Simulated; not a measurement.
CsBr built on the CsCl prototype, relaxed with r2SCAN, was run in a PAW code under altered settings. All numbers are computed, without spin polarisation but where a row says otherwise.

```yaml
crystal:
  lattice:
    - [4.31938, 0.00000, 0.00000]
    - [0.00000, 4.31938, 0.00000]
    - [0.00000, 0.00000, 4.31938]
  atoms:
    - { symbol: Cs, position: [0.00000, 0.00000, 0.00000] }
    - { symbol: Br, position: [0.50000, 0.50000, 0.50000] }
```

The base run's other keys:
```yaml
kpoints:
  mp_grid: { grid: [4, 4, 4] }
hamiltonian:
  xc: hse06
scf:
  occupations: { method: fixed }
  n_extra_bands: 4
```

It takes 11 iterations with 1575 plane waves at 420 eV and 10 k points, and leaves a mean stress of +0.39 GPa. The gap over this mesh is 5.611 eV.

Outcomes, with energy and stress as changes against the base:

| setting | outcome | ΔF (meV/atom) | Δ mean stress (GPa) | gap on the mesh (eV) | iterations |
| --- | --- | --- | --- | --- | --- |
| PBE hybrid, exx coeff 0.05, omega 0.3 1/Å | converged | – | +0.2 | 4.624 | 9 |
| PBE hybrid, exx coeff 0.75, omega 0.1 1/Å | converged | – | -0.7 | 9.129 | 17 |
| scf.exx.max_outer_iter: 1 | refused | – | – | – | – |
| PBE hybrid, exx coeff 1.5, omega 0.1 1/Å | refused | – | – | – | – |
| scf.convergence.dr2_threshold: 1.0 | converged, warned | 0.0 | 0.0 | 5.612 | 13 |
| basis.ecutwfc: 900 | converged | -1.7 | 0.0 | 5.611 | 11 |

A dash marks a value that wasn't obtained or can't be compared. Stress is positive in compression.

- PBE hybrid, exx coeff 0.05, omega 0.3 1/Å. That is 5 % exact exchange, screened with ω = 0.3 1/Å, against HSE06's 25 % screened at 0.208 1/Å. The mean stress moves by +0.2 GPa and the gap on the mesh by -0.987 eV (to 4.624). Totals of different functionals aren't comparable.
- PBE hybrid, exx coeff 0.75, omega 0.1 1/Å. That is 75 % exact exchange, screened with ω = 0.1 1/Å, against HSE06's 25 % screened at 0.208 1/Å. The mean stress moves by -0.7 GPa and the gap on the mesh by +3.517 eV (to 9.129). Totals of different functionals aren't comparable. The program warns that on this mesh the truncation of the exchange isn't bounded, so part of the change can be an error of the mesh.
- scf.exx.max_outer_iter: 1. The input is refused before any iteration. Error: invalid value for `scf.exx.max_outer_iter`: an exchange loop that starts behind the semilocal warm-up accepts no state before cycle 2, and this deck runs one: type 2 or more, or drop the key
- PBE hybrid, exx coeff 1.5, omega 0.1 1/Å. It is rejected at once. Error: invalid value for `hamiltonian.xc.exx.coeff`: must be finite and in (0, 1]; got 1.5
- scf.convergence.dr2_threshold: 1.0. It converges in 13 iterations against the base's 11. Even so loose a threshold leaves the results unchanged here, which can't be counted on. Warned: force scf threshold loose.
- basis.ecutwfc: 900. 4945 plane waves in place of 1575. The free energy moves by -1.7 meV an atom, the mean stress by 0.0 GPa and the gap on the mesh by 0.000 eV (to 5.611). The base cutoff was converged to that degree.

Within 1 meV an atom, 0.1 GPa and 0.005 eV of the base stay: scf.convergence.dr2_threshold: 1.0.

Spin-orbit coupling is left out.

The meshes of the hybrids are coarse, so their gaps aren't converged to the digits shown.
